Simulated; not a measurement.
# Notes on HgC₂Se₂N₂

```
C Hg N Se
1.0
     0.00000    4.14422    0.00000
     5.57655   -2.07211    0.00000
     0.60715    0.00000   -6.56974
C Hg N Se
2 1 2 2
Direct
  0.25970 0.51940 0.77390
  0.74030 0.48060 0.22610
  0.00000 0.00000 0.00000
  0.35800 0.71600 0.83620
  0.64200 0.28400 0.16380
  0.12690 0.25380 0.67780
  0.87310 0.74620 0.32220
```

Level: r2SCAN, no spin polarisation; 500 eV; 7×7×4 Γ-centred mesh; fermi-dirac occupations (width 0.0515 eV); the program, fixed geometry.

(1) Is there a gap, and of what kind?

(2) What is the formation energy?

(3) Which orbitals make up the band edges?

(4) What does the stress say?

Origin: a known structure type with other elements, at an estimated volume, so it need not be a known compound. Caveats: no spin-orbit coupling, which can shift this gap by tenths of an eV; atoms or cell far from equilibrium.

Answers

(1) The gap is 2.16 eV, indirect (the least direct gap found is 2.28 eV).

(2) 0.49 eV an atom against the elements' usual phases (free molecules for gases, crystals otherwise, with no correction for O₂ or N₂), so at this geometry it isn't bound against them. Relaxing would lower it.

(3) Within 0.7 eV of the edges, the states project mainly on Se p (66 %) and N p (29 %) below the gap and on Hg s (37 %), Se p (22 %) and N p (19 %) above it.

(4) The pressure is 4.1 GPa (compression positive), so with the atoms held at these fractions the cell would first expand; the forces are large, so a full relaxation may end otherwise. The principal stresses -0.2, 4.1, 8.5 GPa differ, so its shape would change too.

Time and hardware: the run behind this (7 atoms in its input) took 1.7 min of wall time on one thread (processor not recorded). The program was a development build.
